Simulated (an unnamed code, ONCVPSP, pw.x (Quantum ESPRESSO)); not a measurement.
## pw.x on fcc W: one setting changed

Potential: optimised norm-conserving Vanderbilt (ONCV), ONCVPSP 4.0.1.1 (patched build), LDA (Perdew-Wang 92); core [Kr] 4d10 4f14, reference 5s2 5p6 5d4 6s1.5 6p0.5; waves: 5s+6s: rc 2.54 bohr, ncon 4, nbas 8, qcut 7.4 1/bohr, 2 projectors; 5p+6p: rc 2.22 bohr, ncon 4, nbas 8, qcut 6.9 1/bohr, 2 projectors; 5d: rc 3.10 bohr, ncon 3, nbas 7, qcut 6.1 1/bohr, 2 projectors, debl 2.2 Ha; local part: polynomial inside 1.40 bohr (lpopt 5, dvloc0 6 Ha); core correction: none.

The reference run (k-mesh 14³, cutoffs 40/160 Ry, Fermi–Dirac 0.01 Ry, mixing_beta 0.4, conv_thr 1e-9, no spin) gives -3.46 GPa at 15.687 Å³/atom, where all-electron LAPW gives 0.24 GPa. This run, with its own iteration cap, changes tot_charge to 3, a wrong or extreme entry chosen on purpose.

```
&control
  calculation='scf', prefix='x', pseudo_dir='./', outdir='./tmp', tstress=.true., disk_io='none'
/
&system
  ibrav=0, nat=1, ntyp=1, ecutwfc=40, ecutrho=160, nbnd=15,
  occupations='smearing', smearing='fd', degauss=0.01, tot_charge=3
/
&electrons
  conv_thr=1e-09, mixing_beta=0.4, electron_maxstep=70
/
ATOMIC_SPECIES
W 1.0 W.UPF
CELL_PARAMETERS angstrom
  0.00000000 1.98687235 1.98687235
  1.98687235 0.00000000 1.98687235
  1.98687235 1.98687235 0.00000000
ATOMIC_POSITIONS crystal
W 0.0000 0.0000 0.0000
K_POINTS automatic
14 14 14 0 0 0
```

```bash
pw.x < W.scf.in > W.scf.out
```

Task: How does the run end?

Result: It converges in 7 iterations; the free energy moves by -63.28 eV/atom and the pressure by -736.53 GPa. The cell is charged against a uniform background, so energy and pressure depend on the zero of the potential and are not those of the crystal.

```
Message from routine setup:
     using ibrav=0 with symmetry is DISCOURAGED, use correct ibrav instead
     lattice parameter (alat)  =       5.3099  a.u.
     unit-cell volume          =     105.8611 (a.u.)^3
     number of electrons       =        11.00
     number of Kohn-Sham states=           15
     kinetic-energy cutoff     =      40.0000  Ry
     charge density cutoff     =     160.0000  Ry
     scf convergence threshold =      1.0E-09
     Exchange-correlation= SLA  PW   NOGX NOGC
     number of k points=   104  Fermi-Dirac smearing, width (Ry)=  0.0100
     iteration #  1     ecut=    40.00 Ry     beta= 0.40
     total energy              =    -142.47516306 Ry
     estimated scf accuracy    <       1.04215808 Ry
     iteration #  2     ecut=    40.00 Ry     beta= 0.40
     total energy              =    -142.42747228 Ry
     estimated scf accuracy    <       0.16217530 Ry
     iteration #  3     ecut=    40.00 Ry     beta= 0.40
     total energy              =    -142.45835376 Ry
     estimated scf accuracy    <       0.00015266 Ry
     iteration #  4     ecut=    40.00 Ry     beta= 0.40
     total energy              =    -142.45839817 Ry
     estimated scf accuracy    <       0.00003327 Ry
     iteration #  5     ecut=    40.00 Ry     beta= 0.40
     total energy              =    -142.45839862 Ry
     estimated scf accuracy    <       0.00000011 Ry
     iteration #  6     ecut=    40.00 Ry     beta= 0.40
     total energy              =    -142.45839863 Ry
     estimated scf accuracy    <          9.4E-09 Ry
     iteration #  7     ecut=    40.00 Ry     beta= 0.40
     the Fermi energy is    20.3609 ev
!    total energy              =    -142.45839863 Ry
     estimated scf accuracy    <          1.0E-11 Ry
     smearing contrib. (-TS)   =      -0.00479412 Ry
     The total energy is F=E-TS. E is the sum of the following terms:
     one-electron contribution =     -26.30163175 Ry
     hartree contribution      =      15.64256321 Ry
     xc contribution           =     -12.12502446 Ry
     ewald contribution        =    -119.66951150 Ry
     convergence has been achieved in   7 iterations
          total   stress  (Ry/bohr**3)                   (kbar)     P=    -7399.92
     Message from routine punch:
     Nothing written, as per user request (disk_io='none')
```

The run took about 7.1 s on one core of a shared host (Neoverse-V2, 96 threads, 742 GiB, load 32).

The version of Quantum ESPRESSO was 7.5.
